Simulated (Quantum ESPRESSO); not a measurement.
## TePt under changes of volume

One of the cells (26.141 Å³/atom); the others are scaled copies at fixed shape and fractional positions:

```xyz
2
Lattice="3.9549 0.0000 0.0000 -1.9774 3.4250 0.0000 0.0000 0.0000 3.8598" Properties=species:S:1:pos:R:3 pbc="T T T"
Pt    0.0000    0.0000    0.0000
Te    1.9774    1.1417    1.9299
```

Measurements of this composition are mostly on another form, of space group No. 166.

```yaml
Program: Quantum ESPRESSO 7.5
Functional: PBE
Potentials_or_basis: SSSP 1.3 efficiency PBE
Cutoff: 748 eV
Density_cutoff: 5987 eV
k_mesh: 8 × 8 × 7
Occupations: fermi-dirac, width 0.05 eV
Spin: no spin polarisation
```

```tsv
volume (Å³/atom)	energy over the lowest point (meV/atom)	pressure (GPa)
24.573	0.00	-7.8
25.096	?	?
25.618	59.55	-10.3
26.141	94.87	-11.3
26.664	133.13	-12.1
27.187	173.89	-12.8
27.710	216.73	-13.4
```

**Question.** What does the run at 25.096 Å³/atom give?

**Answer.** Energy over the lowest point 27.73 meV/atom; pressure -9.2 GPa.

Worked out: A Birch-Murnaghan fit of order 3 (a polynomial in V^(-2/3)) to the other rows has no minimum within the range. It gives 27.77 meV/atom at 25.096 Å³/atom, against the run's 27.73, and -dE/dV = -9.2 GPa, against -9.2.

Energies are extrapolated to zero smearing.

Cost: 7 timed runs behind this (PBE single point; inputs of 2 atoms) took 26 to 32 s of wall time each (median 29 s), on one thread of Arm Neoverse V2. Launch command: `OMP_NUM_THREADS=1 pw.x -in pw.in > pw.out`. The hosts were shared, so the times are rough.
